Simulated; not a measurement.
All numbers below come from an electronic-structure code, DFT PBE, scalar-relativistic, plane waves, PAW. Cutoff 420 eV, Γ-centred meshes of about 0.25 Å⁻¹ or finer for metals and 0.3 Å⁻¹ for insulators (2π included), Gaussian smearing. No spin polarisation.

This relaxed W2Se cell comes from a structure search over trial cells.

```cif
data_structure
_symmetry_space_group_name_H-M 'P6_3mc'
_symmetry_Int_Tables_number 186
_cell_length_a 3.1807
_cell_length_b 3.1807
_cell_length_c 12.6623
_cell_angle_alpha 90.000
_cell_angle_beta 90.000
_cell_angle_gamma 120.000
_cell_volume 110.94
loop_
_atom_site_label
_atom_site_type_symbol
_atom_site_symmetry_multiplicity
_atom_site_Wyckoff_symbol
_atom_site_fract_x
_atom_site_fract_y
_atom_site_fract_z
_atom_site_occupancy
W1 W 2 a 0.00000 0.00000 0.58642 1
W2 W 2 b 0.33333 0.66667 0.72984 1
Se1 Se 2 a 0.00000 0.00000 0.37759 1
```

Q: Is this structure dynamically stable?

A: As far as tested, yes. The phonons on a 3×3×1 q mesh of the computed 6-atom cell show no imaginary mode. (Phonon run: 12×12×4 k mesh, Gaussian smearing of 0.10 eV.) After random moves of the atoms it relaxes back. The optical modes at Γ run from 28 to 234 cm⁻¹. W on its first site is surrounded by 3 W at 2.58 Å, 1 Se at 2.64 Å and 6 W at 3.18 Å; W on its second site has 3 W at 2.58 Å, 3 Se at 2.62 Å and 6 W at 3.18 Å; Se is surrounded by 4 W at 2.62–2.64 Å.

Spin–orbit coupling, which can matter for W, is left out. Phonons of metals hang on the k mesh and the smearing.

Wall time of the runs, where recorded: PBE cell relaxation (6 atoms), 2.6 min on one thread; PBE phonon run, 30 min on 3 threads. They ran on Intel Xeon at 2.7 GHz. Launch command of the longer: `dft run input.yaml --threads 3 --pin off --max-ram 7680MiB --backend cpu --events-out ev --progress --plain --runs-dir out`. The times give a sense of scale, and aren't a controlled comparison. The hosts were shared, so the times are rough. The program was a development build.
